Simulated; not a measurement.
## Structure relaxation of Al₃Ni

Computed with DFT r2SCAN, scalar-relativistic, plane waves, PAW.

The start puts Al₃Ni on the Li3N structure type (P6/mmm, No. 191), with Ni in place of N, Al in place of Li, at a guessed volume.

The final relaxation ran on this input, with the default PAW datasets:

```yaml
crystal:
  lattice:
    - [4.2602526914, 0.0, 0.0]
    - [-2.1301263457, 3.6894870573, 0.0]
    - [0.0, 0.0, 4.5154990539]
  atoms:
    - { symbol: Al, position: [0.0, 0.0, 0.5] }
    - { symbol: Al, position: [0.3333333333, 0.6666666667, 0.0] }
    - { symbol: Al, position: [0.6666666667, 0.3333333333, 0.0] }
    - { symbol: Ni, position: [0.0, 0.0, 0.0] }
basis:
  ecutwfc: 500
kpoints:
  mp_grid: { grid: [12, 12, 10] }
hamiltonian:
  xc: r2scan
scf:
  occupations: { method: gaussian, width: 0.1 }
output:
  forces: true
  stress: true
  eigenvalues: true
relax:
  adjacent_minimum: "off"
  f_tol: 0.01
  max_steps: 80
  cell: { stress_tol: 0.05 }
```

Launched as:

```bash
dft run input.yaml --threads 1 --pin off --max-ram 3072MiB --backend cpu --events-out ev --progress --plain --runs-dir out
```

Time: 77 s on 1 thread of Arm Neoverse V2, with other jobs on the host, peak memory 0.61 GiB.

End of the output:

```
SCF converged after 7 iterations
Free energy (F): -7466.987339 eV
Harris-Foulkes:  -7466.987339 eV  (|F-HF|=6.37e-12)
Internal energy: -7466.983519 eV  (E = F + TS)
E sigma→0 (E₀):  -7466.985429 eV
Entropy (-TS):   -0.003820 eV (-0.955 meV/atom)
Fermi energy:    8.125908 eV
--- Per-component energies (eV) ---
  E_band       = -479.210847
  E_kinetic    = 353.403976
  E_local      = -5824.536585  (includes V_loc(G=0)·N_el)
  E_nonlocal   = 665.431039
  E_hartree    = 2546.380494
  E_xc         = -189.361857
  E_vxc        = -211.683130  (∫ρ·V_xc dr)
  E_paw        = -3061.815401  (= ΣΔE_a)
  E_vpaw       = -567.588590  (= ΣTr[D̂ρ^β])
  E_aug_tail   = 0.000231  (compensation charges beyond the density's cutoff)
  E_vtau       = 13.001549  (kinetic-family band-sum trace: ∫τ·v_τ [+ j·A + Jᵃ·Aᵃ] dr)
  E_ewald      = -1956.005023
  E_core_change = -0.480393  (= ΣΔE_core)
  E_smearing   = -0.003820  (= −TS)
  E_closure    =  0.000000  (closes the sum)
  Σ components = -7466.987339   (vs F -7466.987339, Δ=0.00e0)
--- Forces (eV/Å), atoms counted from 1 ---
  atom   1  Al     0.00000000     0.00000000     0.00000000
  atom   2  Al     0.00000000     0.00000000     0.00000000
  atom   3  Al     0.00000000     0.00000000     0.00000000
  atom   4  Ni     0.00000000     0.00000000     0.00000000
  max |Σ_I F_I| component: 4.60e-31 eV/Å
--- Stress (GPa, compression-positive) ---
        0.003046       0.000000       0.000000
        0.000000       0.003046       0.000000
        0.000000       0.000000       0.000177
  P = ⅓ Tr σ = 0.0021 GPa (0.021 kbar)
--- Relaxed structure (3 steps of the walk, 3 accepted, 1 SCFs on fresh bases) ---
  F+E_penalty+E_count = -7466.98733920 eV   max|allowed force component| = 1.446e-18 eV/Å   (the final SCF, on the basis selected at the relaxed cell)
  cell:  # Å, volume = 71.0655 Å³
    - [4.276198, 0.0, 0.0]
    - [-2.138099, 3.703296, 0.0]
    - [0.0, 0.0, 4.487585]
  atoms:
    - { symbol: Al, position: [0.000000, 0.000000, 0.500000] }
    - { symbol: Al, position: [0.333333, 0.666667, 0.0] }
    - { symbol: Al, position: [0.666667, 0.333333, 0.0] }
    - { symbol: Ni, position: [0.000000, 0.000000, 0.0] }
```

Total energies depend on the potentials used, so only differences within one code and one set of settings carry meaning.

The result has space group P6/mmm (No. 191). Al on Wyckoff site b (1 atom of the primitive cell) is coordinated by 2 Ni at 2.24 Å; around Al on Wyckoff site c (2 atoms of the primitive cell) lie 3 Al at 2.47 Å and 3 Ni at 2.47 Å; Ni has 2 Al at 2.24 Å and 6 Al at 2.47 Å.

Against the elements it lies at -0.11 eV/atom. Energies over the elements count from the elements' standard structures at the same level, with no empirical corrections.

For metals, differences of a few meV/atom aren't resolved.

A structure relaxed within its symmetry needn't be a true minimum.